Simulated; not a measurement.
**Equation of state of zinc, omega (AlB2-type)**

Theory: DFT, LDA (PW92), plane waves (420 eV) with PAW, scalar-relativistic. The PAW files were generated under PBE, with cores re-solved for the functional.

The cell is scaled uniformly from the relaxed one, with fractional coordinates and shape fixed. Energies are extrapolated to zero smearing, pressures are those at the given smearing. Magnetic state: spin not included.

```csv
V (Å³/atom),E − E₀ (meV/atom),P (GPa)
12.204,74.2,16.58
12.759,29.5,9.58
13.314,6.4,4.13
13.869,0.0,-0.11
14.423,6.6,-3.39
14.978,23.2,-5.93
15.533,47.6,-7.87
```

Task: Fit a third-order Birch-Murnaghan equation.

Result: V₀ = 13.84 Å³/atom, B₀ = 94 GPa, B₀′ = 5.4.

Cost: 7 timed runs behind this (inputs of 3 atoms) took 2.1 to 3.8 s of wall time each (median 2.9 s), on 2 threads (processor not recorded). The program was a development build.
